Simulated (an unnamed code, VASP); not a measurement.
## One calculation of SrTe, two programs

```
Sr Te
1.0
     0.00000    3.72483    3.59111
     3.72483    0.00000    3.59111
     3.72483    3.72483    0.00000
Sr Te
1 1
Direct
  0.00000 0.00000 0.00000
  0.25000 0.25000 0.25000
```

Change from the starting cell: uniaxial_z strain -3.6%.

Alike in both runs: task single point; functional PBE; k mesh 6 × 6 × 6; occupations fermi-dirac, width 0.02 eV; no spin polarisation.

|  | VASP | unnamed code |
| --- | --- | --- |
| version | VASP 6.6.1 | unnamed code |
| potentials or method | VASP PAW PBE potentials, release 64 (Sr_sv, Te) | plane waves, PAW |
| plane-wave cutoff (eV) | 520 | 420 |
| valence electrons in the cell | 16 | 26 |

|  | VASP | unnamed code | unnamed code less VASP |
| --- | --- | --- | --- |
| gap on the k mesh at the Fermi level (eV) | 2.81 | 2.81 | -0.002 |
| pressure (GPa) | 1.1 | 1.0 | -0.07 |

The two sets of potentials don't hold the same shells in valence.

Caveats: spin-orbit coupling is left out, which moves the levels of the heavy elements. A k mesh can miss the band edges.
